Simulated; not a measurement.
RbBr (rocksalt), relaxed with r2SCAN: the symmetry is Fm-3m (No. 225, cubic); conventional cell a = 6.922 Å, 41.45 Å³ an atom. Rb is surrounded by 6 Br at 3.46 Å; Br is surrounded by 6 Rb at 3.46 Å. The primitive cell holds 2 atoms in 82.90 Å³. The values are computed, non-magnetic, and not measurements.

Computed values: Without spin-orbit coupling PBE's valence top is a threefold level at Γ and the gap is 4.291 eV; with it the level splits into four states above two, Δ₀ = 0.494 eV apart. HSE06 (4×4×4) gives a least gap of 5.44 eV, direct. In PBE's bands the lowest conduction level rises by 0.081 eV from Γ to the point 0.0908 1/Å along Γ–X; the direct gap at Γ is 4.29 eV. r2SCAN's ε∞ is 2.41.

Task: What is the density?

Result: The cell holds 1 Rb, 1 Br: M = 1×85.468 + 1×79.904 = 165.37 u in V = 82.90 Å³. ρ = 1.66054 × M/V = 1.66054 × 165.37/82.90 = 3.312 g/cm³, for the static r2SCAN lattice.

Task: If the centre of gravity stays and the conduction band doesn't move, what gap follows with spin-orbit coupling?

Result: The fourfold level rises by Δ₀/3 = 0.165 eV and the twofold one falls by 2Δ₀/3, so E_g ≈ 4.291 − 0.165 = 4.126 eV. The PBE+SOC run gives 4.131 eV, +0.005 eV from the estimate.

Task: At what wavelength does absorption set in by HSE06, excitons left aside?

Result: λ = 1239.84 eV nm/E: 228 nm for the least gap. That lies in the ultraviolet, so by this gap the crystal is transparent to visible light.

Task: Estimate the electron mass at Γ from the rise of PBE's conduction level.

Result: A parabola gives m*/mₑ = (ħ²/2mₑ) k²/ΔE = 3.810 × 0.0908²/0.081 = 0.388. The band flattens away from Γ; with E(1 + E/E_g) = ħ²k²/2m* the mass at the edge is 0.388/(1 + 0.081/4.29) = 0.381 (1/E_g is only a rough value for the bending). It is PBE's mass, and a gap that is too small makes it too light.

Task: What refractive index and reflectivity at normal incidence follow, below the gap and above the phonons?

Result: n = √2.41 = 1.552; R = ((n − 1)/(n + 1))² = (0.552/2.552)² = 4.7 % a face.

Only the levels marked +SOC include spin-orbit coupling.

The meshes of the hybrids are coarse, so their gaps aren't converged to the digits shown.

Time and hardware: 6 timed runs behind this (inputs of 2 atoms) took 2.6 to 38 s of wall time each (median 10 s), on 2 threads of Arm Neoverse N1. Of these: PBE band structure, 2.6 s; PBE relaxation, 5 s; r2SCAN relaxation, 13 s; HSE06 single point, 38 s. Launch command: `dft run input.yaml --threads 2 --pin off --max-ram 2211MiB --backend cpu --events-out ev --progress --plain --runs-dir out`. This isn't a like-for-like benchmark. The hosts were shared, so the times are rough. The program was a development build.
